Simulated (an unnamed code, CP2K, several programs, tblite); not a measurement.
Energy against volume for BaTe (CsCl type), at fixed shape and fractional coordinates, computed by several methods (PBE and r2SCAN, where shown, with plane waves in the unnamed code); the cell shown is that of r2SCAN. It is cubic, Pm-3m (No. 221); conventional cell a = 4.245 Å, 38.24 Å³ an atom. Around Ba lie 8 Te at 3.68 Å; around Te lie 8 Ba at 3.68 Å. The calculation is spin-unpolarised, and the structure need not be a phase that has been made. Energies count from each curve's lowest point; fits are third-order Birch-Murnaghan.

```xyz
2
Lattice="4.2448 0.0000 0.0000 0.0000 4.2448 0.0000 0.0000 0.0000 4.2448" Properties=species:S:1:pos:R:3 pbc="T T T"
Ba    0.0000    0.0000    0.0000
Te    2.1224    2.1224    2.1224
```

Q: PBE, on the shape of its own relaxed cell, gives
```tsv
V (Å³/atom)	E (meV/atom)
35.948	15.25
37.095	3.60
38.243	0.00
39.390	3.26
40.537	12.36
```
What equilibrium volume and bulk modulus follow?

A: V₀ = 38.24 Å³ an atom and B₀ = 32 GPa.

light PBE (260 eV, its own mesh), on the shape of the cell shown:

| V (Å³/atom) | E (meV/atom) |
| --- | --- |
| 35.183 | 128.42 |
| 36.713 | 96.22 |
| 38.243 | 90.59 |
| 39.772 | 48.07 |
| 41.302 | 8.34 |
| 42.832 | 0.00 |

The lowest point is an end point, so the minimum isn't bracketed.

PBE/SZV (CP2K), on the shape of the cell shown:
```tsv
V (Å³/atom)	E (meV/atom)
33.653	456.92
35.948	263.80
38.243	133.54
40.537	49.59
42.832	0.00
```
The lowest point is an end point, so the minimum isn't bracketed.

GFN2-xTB (tblite), on the shape of the cell shown, as a cluster of 16 atoms at the zone centre:
```tsv
V (Å³/atom)	E (meV/atom)
33.653	340.07
35.948	235.90
38.243	143.06
40.537	61.17
42.832	0.00
```
This method gives a far smaller gap than DFT in a full basis, or none.
The lowest point is an end point, so the minimum isn't bracketed.

Q: r2SCAN, on the shape of its own relaxed cell, gives
```
V (Å³/atom)  E (meV/atom)
     35.948         15.69
     37.095          3.55
     38.243          0.00
     39.390          3.79
     40.537         13.83
```
What equilibrium volume and bulk modulus follow?

A: V₀ = 38.19 Å³ an atom and B₀ = 34 GPa.

No spin-orbit coupling is included; it can move band edges with weight on the heavy atoms by tenths of an eV.

Wall-clock times, where recorded: PBE single point in the unnamed code (11 runs, 2 atoms), 0.35 to 1.1 s each on 2 threads; r2SCAN single point in the unnamed code (5 runs, 2 atoms), 2.4 to 2.5 s each on 2 threads. They ran on Arm Neoverse V1. Each time covers all that its run computed. The hosts were shared, and the unnamed code was a development build.
